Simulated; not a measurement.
This SnO₂ structure is the end of a relaxation. The cell was found from a structure generator's guess, not taken from experiment.

These are results of DFT PBE+D3(BJ), scalar-relativistic, plane waves, PAW, not measurements. Cutoff 420 eV, Γ-centred mesh, Gaussian smearing, no spin polarisation.

```
CELL_PARAMETERS angstrom
3.53717 0.00000 0.00000
0.00000 3.34991 0.00000
0.00000 0.00000 6.54361
ATOMIC_POSITIONS crystal
Sn 0.50000 0.15013 0.44898
Sn 0.50000 0.84987 0.94898
O 0.00000 0.05773 0.03938
O 0.00000 0.94227 0.53938
O 0.50000 0.37874 0.76163
O 0.50000 0.62126 0.26163
```

Energies over the elements count from the elements' standard structures at the same level (O₂ as a molecule), with no fitted energy shifts. The references include grey tin.

(1) Find its symmetry and describe it.

(2) What is its formation energy per atom?

(3) Is it a metal?

Results:

(1) Pmc2_1 (No. 26). Conventional cell: a = 3.537 Å, b = 3.350 Å, c = 6.544 Å. Sn is surrounded by 3 O at 1.99–2.00 Å and 2 O at 2.15–2.18 Å; O on its first site has 2 Sn at 1.99 Å; O on its second site has 1 Sn at 2.00 Å and 2 Sn at 2.15–2.18 Å.

(2) −1.32 eV/atom. Whether it is stable depends on the other phases of the system, which aren't compared here.

(3) There is no gap on the 10×12×6 mesh, but valence and conduction bands overlap by only 0.19 eV, so at this level it is a semimetal.

The last run used a 10×12×6 mesh (in the run's order of axes) for its 6-atom cell and Gaussian smearing of 0.10 eV. The zero gap may come from the functional, which often closes small gaps. This cell was reached by moving the atoms of another relaxed cell at random and relaxing again, last within the group found; it had no such test of its own.

Wall times with 6 atoms in the input, where recorded: PBE+D3(BJ) single point, 10 s; PBE+D3(BJ) cell relaxation (2 runs), 25 s to 2.3 min each. They ran on one thread of Arm Neoverse V1. Launch command: `dft run input.yaml --threads 1 --pin off --max-ram 2560MiB --backend cpu --events-out ev --progress --plain --runs-dir out`. This isn't a like-for-like benchmark. The hosts were shared, and the program was a development build.
